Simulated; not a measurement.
All numbers below come from DFT PBE, scalar-relativistic, plane waves, PAW. Plane waves to 420 eV, an 18×18×14 mesh through Γ for the 2-atom cell and 0.10 eV Gaussian smearing; no spin polarisation.

Energies over the elements count from the elements' standard structures at the same level, with no fitted energy shifts.

Task: Propose a candidate for a hexagonal metal made of As and Nb, with a formation energy near −0.68 eV/atom and a density near 7.87 g/cm³, in a cell of 2 atoms.

Result: NbAs, space group P-6m2 (No. 187). Nb is surrounded by 6 As at 2.64 Å; As has 6 Nb at 2.64 Å.

```
Nb As
1.0
     3.42468    0.00000    0.00000
    -1.71234    2.96586    0.00000
     0.00000    0.00000    3.48803
Nb As
1 1
Cartesian
  0.0000 0.0000 0.0000
  0.0000 1.9772 1.7440
```

| Property | Result |
| --- | --- |
| Volume per atom | 17.71 Å³ |
| Density | 7.87 g/cm³ |
| Formation energy | −0.68 eV/atom |
| Gap on the 18×18×14 mesh of the 2-atom cell | 0 eV (a metal) |

The cell was found from a proposed guess, not taken from experiment. The answer needn't be unique; the calculation gave this one.

The reference form of As is held partly by dispersion forces, which this level lacks. A later test with randomly moved atoms came back to the same energy, though modes that don't fit the test's cell weren't probed.

Wall time of the runs with 2 atoms in the input, where recorded: PBE single point, 2 s; PBE cell relaxation (2 runs), 3 to 22 s each. They ran on one thread of AMD EPYC 9R45 (Zen 5). This isn't a like-for-like benchmark. The hosts were shared, so the times are rough. The program was a development build.
